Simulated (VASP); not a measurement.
**VASP 6.6.1 run: LiBr**

INCAR

```
LASPH = .TRUE.
EDIFF = 1E-7
ISIF = 2
LWAVE = .FALSE.
PREC = Accurate
NSW = 0
NBANDS = 12
LREAL = .FALSE.
IBRION = -1
NELM = 86
ISMEAR = 2
ENCUT = 520
LCHARG = .FALSE.
SIGMA = 0.6
GGA = PE
```

KPOINTS

```
KPOINTS created by Atomic Simulation Environment
0
Gamma
8 8 8
0 0 0
```

POSCAR

```
Li Br
 1.0000000000000000
    -0.0684891261000000    2.7395650435999999    2.7395650435999999
     2.7395650435999999   -0.0684891261000000    2.7395650435999999
     2.7395650435999999    2.7395650435999999   -0.0684891261000000
 Li  Br
   1   1
Cartesian
  0.0000000000000000  0.0000000000000000  0.0000000000000000
  2.7053204805500002  2.7053204805500002  2.7053204805499997
```

The recommended PBE PAW datasets give the neutral cell 10 valence electrons.

Command

```
mpirun -np 1 vasp_std
```

Question: Predict the outcome of this run.

Answer: It converged. Results: gap between bands v and c on the k mesh 4.71 eV; least direct gap on the k mesh 4.71 eV; pressure -0.7 GPa. Band v is the last that the valence electrons fill when counted band by band, and c is the next.

OSZICAR

```
N       E                     dE             d eps       ncg     rms          rms(c)
DAV:   1     0.411238568810E+02    0.41124E+02   -0.37395E+03  1560   0.744E+02
DAV:   2    -0.403859029712E+01   -0.45162E+02   -0.42843E+02  1912   0.135E+02
DAV:   3    -0.658988092413E+01   -0.25513E+01   -0.25567E+01  2060   0.333E+01
DAV:   4    -0.665586100457E+01   -0.65980E-01   -0.65939E-01  2188   0.525E+00
DAV:   5    -0.665643882387E+01   -0.57782E-03   -0.57781E-03  2012   0.464E-01    0.192E+00
DAV:   6    -0.662221155413E+01    0.34227E-01   -0.66963E-02  1916   0.118E+00    0.117E+00
DAV:   7    -0.662438685080E+01   -0.21753E-02   -0.40932E-02  2204   0.103E+00    0.435E-01
DAV:   8    -0.662685440882E+01   -0.24676E-02   -0.44954E-03  1888   0.420E-01    0.632E-02
DAV:   9    -0.662685362560E+01    0.78322E-06   -0.11825E-04  1864   0.756E-02    0.270E-02
DAV:  10    -0.662688861894E+01   -0.34993E-04   -0.56367E-05  1876   0.475E-02    0.146E-02
DAV:  11    -0.662689021592E+01   -0.15970E-05   -0.60013E-06  2012   0.137E-02    0.385E-03
DAV:  12    -0.662689015860E+01    0.57321E-07   -0.29852E-07  1864   0.379E-03
   1 F= -.66268902E+01 E0= -.66355743E+01  d E =0.347365E-01
```

One setting is odd (smearing far too wide), but here it hardly changes the result.

On sound settings PBE gives a gap of 4.69 eV on its mesh and a pressure of -0.5 GPa for the intended cell. This run's energy (σ→0) differs from it by 2 meV an atom.

The VASP run behind this (2 atoms in its input) took 26 s of wall time on one MPI rank of Intel Xeon Platinum 8488C. The host was shared with other jobs, which can slow a run.
